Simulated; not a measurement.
Method: DFT PBE, scalar-relativistic, plane waves, PAW. Settings: cutoff 420 eV, Γ-centred meshes spaced at most about 0.3 Å⁻¹ (2π included), Gaussian smearing. No spin polarisation.

Each guess is relaxed in cell and atoms at zero pressure, on a coarse mesh first where it starts far from rest and then on a converged one. The steps can't lower the symmetry of the start, but it can rise. Energies are static (0 K, no zero-point motion).

Two unrelaxed guesses for AlB5N6:

Guess 1.

```cif
data_structure
_symmetry_space_group_name_H-M 'P-6m2'
_symmetry_Int_Tables_number 187
_cell_length_a 2.4410
_cell_length_b 2.4410
_cell_length_c 22.4644
_cell_angle_alpha 90.000
_cell_angle_beta 90.000
_cell_angle_gamma 120.000
_cell_volume 115.92
loop_
_atom_site_label
_atom_site_type_symbol
_atom_site_symmetry_multiplicity
_atom_site_Wyckoff_symbol
_atom_site_fract_x
_atom_site_fract_y
_atom_site_fract_z
_atom_site_occupancy
Al1 Al 1 a 0.00000 0.00000 0.00000 1
B1 B 2 g 0.00000 0.00000 0.66667 1
B2 B 2 h 0.33333 0.66667 0.83333 1
B3 B 1 d 0.33333 0.66667 0.50000 1
N1 N 2 g 0.00000 0.00000 0.83333 1
N2 N 1 b 0.00000 0.00000 0.50000 1
N3 N 2 h 0.33333 0.66667 0.66667 1
N4 N 1 c 0.33333 0.66667 0.00000 1
```

Guess 2.

```cif
data_structure
_symmetry_space_group_name_H-M 'P-6m2'
_symmetry_Int_Tables_number 187
_cell_length_a 2.4410
_cell_length_b 2.4410
_cell_length_c 22.4644
_cell_angle_alpha 90.000
_cell_angle_beta 90.000
_cell_angle_gamma 120.000
_cell_volume 115.92
loop_
_atom_site_label
_atom_site_type_symbol
_atom_site_symmetry_multiplicity
_atom_site_Wyckoff_symbol
_atom_site_fract_x
_atom_site_fract_y
_atom_site_fract_z
_atom_site_occupancy
Al1 Al 1 f 0.66667 0.33333 0.50000 1
B1 B 1 c 0.33333 0.66667 0.00000 1
B2 B 2 h 0.33333 0.66667 0.33333 1
B3 B 2 i 0.66667 0.33333 0.16667 1
N1 N 2 h 0.33333 0.66667 0.16667 1
N2 N 1 d 0.33333 0.66667 0.50000 1
N3 N 1 e 0.66667 0.33333 0.00000 1
N4 N 2 i 0.66667 0.33333 0.33333 1
```

**Question.** Where do they end, and which end is lower?

**Answer.** Both fall into one structure. Guess 1: P-6m2 at 9.7 Å³/atom → P-6m2 at 12.1 Å³/atom; Guess 2: P-6m2 at 9.7 Å³/atom → P-6m2 at 12.1 Å³/atom. Conventional cell: a = 2.648 Å, c = 23.845 Å. Al has 3 N at 1.53 Å; around B on a site of symmetry 3m lie 3 N at 1.53 Å; B on a second site of symmetry 3m has 3 N at 1.53 Å; around N on a site of symmetry 3m lie 3 B at 1.53 Å; 4 more sites not described.

```
Al B N
1.0
     2.64846    0.00000    0.00000
    -1.32423    2.29363    0.00000
     0.00000    0.00000   23.84475
Al B N
1 5 6
Direct
  0.00000 0.00000 0.00000
  0.00000 0.00000 0.67231
  0.00000 0.00000 0.32770
  0.33333 0.66667 0.84520
  0.33333 0.66667 0.15480
  0.33333 0.66667 0.50000
  0.00000 0.00000 0.84511
  0.00000 0.00000 0.15488
  0.00000 0.00000 0.50000
  0.33333 0.66667 0.67231
  0.33333 0.66667 0.00000
  0.33333 0.66667 0.32770
```

Ends held by symmetry can be saddle points. No dispersion correction is applied, so the spacing and binding between layers, chains or molecules are poorly described.
